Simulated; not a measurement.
# Is this ZnPdC6N6 stable against decomposition?

Level of theory: DFT PBE, scalar-relativistic, plane waves, PAW. All cells share a 420 eV cutoff and Γ-centred k meshes spaced at most about 0.3 Å⁻¹ (about 0.25 or finer for metals, 2π included). No spin polarisation.

The zero of energy is the elements' standard structures at the same level (N₂ as a molecule); no fitted shifts are applied.

All energies are static (0 K, no zero-point motion). The reference form of C is held partly by dispersion forces, which this level lacks.

The competitors are the elements and 15 reference phases of this chemical system (from databases or known types, among them C2N3, C3N4, CN, Zn2Pd, Zn3N2, Zn3Pd, Zn5Pd3, ZnC2), relaxed at the same level; some compounds that the Crystallography Open Database lists aren't among them, so the margin is a lower bound.

The candidate was reached from: cyanide-bridged rock-salt net of two metals, 0 guest cations a cell.

```cif
data_structure
_symmetry_space_group_name_H-M 'Fm-3m'
_symmetry_Int_Tables_number 225
_cell_length_a 10.7362
_cell_length_b 10.7362
_cell_length_c 10.7362
_cell_angle_alpha 90.000
_cell_angle_beta 90.000
_cell_angle_gamma 90.000
_cell_volume 1237.51
loop_
_atom_site_label
_atom_site_type_symbol
_atom_site_symmetry_multiplicity
_atom_site_Wyckoff_symbol
_atom_site_fract_x
_atom_site_fract_y
_atom_site_fract_z
_atom_site_occupancy
Zn1 Zn 4 a 0.00000 0.00000 0.00000 1
Pd1 Pd 4 b 0.50000 0.00000 0.00000 1
C1 C 24 e 0.20560 0.00000 0.00000 1
N1 N 24 e 0.31436 0.00000 0.00000 1
```

The lowest competing mixture at this composition:

```
 phase       space group             source  share of atoms  ΔE_f (eV/atom)
     C                 -            element          0.4286         -0.0002
N₂ gas                 -            element          0.4286           0.000
  ZnPd  P4/mmm (No. 123)  Materials Project          0.1429          -0.563
```

The lowest database cell of C (-0.0002) lies slightly below the reference, hence the non-zero entry.

**Question.** What are the hull's energy here, the candidate's formation energy and its margin?

**Answer.** The hull lies at -0.081 eV/atom, the weighted sum of the last column. The candidate has 0.723 eV/atom, which is at least 0.80 eV/atom above it. The candidate matches no cell in the subsets of the Crystallography Open Database and the Materials Project at hand. Such a cell could exist only far from equilibrium.
